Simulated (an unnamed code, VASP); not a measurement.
# GaN in VASP and in the unnamed code

```xyz
2
Lattice="3.2063 0.0000 0.0000 -1.6032 2.7768 0.0000 0.0000 0.0000 17.5000" Properties=species:S:1:pos:R:3 pbc="T T T"
Ga    0.0000    1.8512    7.8000
N     1.6032    0.9256    7.8000
```

Alike in both runs: task single point; functional PBE; dispersion D3(BJ); k mesh 9 × 9 × 1; occupations gaussian, width 0.05 eV; no spin polarisation.

```csv
,VASP,unnamed code
version,VASP 6.6.1,unnamed code
potentials or method,"VASP PAW PBE potentials, release 64 (Ga_d, N)","scalar-relativistic, plane waves, PAW"
plane-wave cutoff (eV),520,420
valence electrons in the cell,18,18
```

```tsv
	VASP	unnamed code	unnamed code less VASP
gap on the k mesh at the Fermi level (eV)	2.19	2.19	-0.002
least direct gap on the mesh (eV)	2.48	2.47	-0.012
```

Cost of the runs:

|  | VASP | unnamed code |
| --- | --- | --- |
| wall time | not given | 4.2 s |
| run on | 1 core | 1 thread |
| processor | Intel Xeon Platinum 8259CL (Skylake/Cascade Lake) | Intel Xeon Platinum 8259CL (Skylake/Cascade Lake) |
| launch command | `mpirun -np 1 vasp_std > vasp.out` | `dft run input.yaml --threads 1 --pin off --max-ram 3072MiB --backend cpu --events-out ev --progress --plain --runs-dir out` |

Each time is that of a single run on a shared host, so it is rough. A time includes anything else that the run computed. The unnamed code was a development build.
